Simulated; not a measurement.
An ordered 4-atom cell of BeZnSe2 on the zincblende lattice (P-4m2), relaxed with r2SCAN. It is tetragonal, P-4m2 (No. 115); conventional cell a = 3.813 Å, c = 5.466 Å, 19.87 Å³ an atom. Be has 4 Se at 2.27 Å; Se has 2 Be at 2.27 Å and 2 Zn at 2.43 Å; Zn has 4 Se at 2.43 Å.

4 runs of the program on this cell differ in the functional (and in the settings that go with it). Levels are in eV from each run's valence top; v1 is the last filled band, c1 the first empty one.

Run A, mean stress +0.4 GPa (compression positive):

| point | v2 | v1 | c1 | c2 |
| --- | --- | --- | --- | --- |
| Γ | 0.00 | 0.00 | 4.18 | 4.32 |
| X | -1.68 | -0.74 | 6.03 | 6.90 |
| M | -2.66 | -2.40 | 4.26 | 4.26 |

Run B, mean stress +1.6 GPa (compression positive):

| point | v2 | v1 | c1 | c2 |
| --- | --- | --- | --- | --- |
| Γ | 0.00 | 0.00 | 2.40 | 2.77 |
| X | -1.59 | -0.68 | 4.26 | 4.99 |
| M | -2.45 | -2.21 | 2.73 | 2.73 |

Run C, mean stress 0.0 GPa (compression positive):

| point | v2 | v1 | c1 | c2 |
| --- | --- | --- | --- | --- |
| Γ | 0.00 | 0.00 | 3.02 | 3.21 |
| X | -1.63 | -0.69 | 4.83 | 5.54 |
| M | -2.51 | -2.27 | 3.13 | 3.13 |

Run D, mean stress +0.5 GPa (compression positive):

| point | v2 | v1 | c1 | c2 |
| --- | --- | --- | --- | --- |
| Γ | 0.00 | 0.00 | 3.52 | 3.62 |
| X | -1.67 | -0.73 | 5.31 | 6.19 |
| M | -2.63 | -2.37 | 3.58 | 3.58 |

Question: Match the runs to PBE, r2SCAN, HSE06, PBE0.

Answer: A is PBE0, B is PBE, C is r2SCAN, D is HSE06. In order of the gap: PBE 2.40, r2SCAN 3.02, HSE06 3.52, PBE0 4.18 eV. The stress vanishes for r2SCAN, which relaxed the cell.

No spin polarisation. The prototype was imposed, so other structures may be more stable.

The runs are scalar-relativistic, without spin-orbit coupling.

The program warns that its thresholds are loose for a hybrid's stress.

The meshes of the hybrids are coarse, so their gaps aren't converged to the digits shown.

Wall times with 4 atoms in the input: PBE band structure, 8.9 s; r2SCAN single point, 11 s; PBE relaxation, 22 s; r2SCAN relaxation, 32 s; HSE06 single point, 84 s; PBE0 single point, 93 s. They ran on 2 threads (processor not recorded). The times give a sense of scale, and aren't a controlled comparison. The program was a development build.
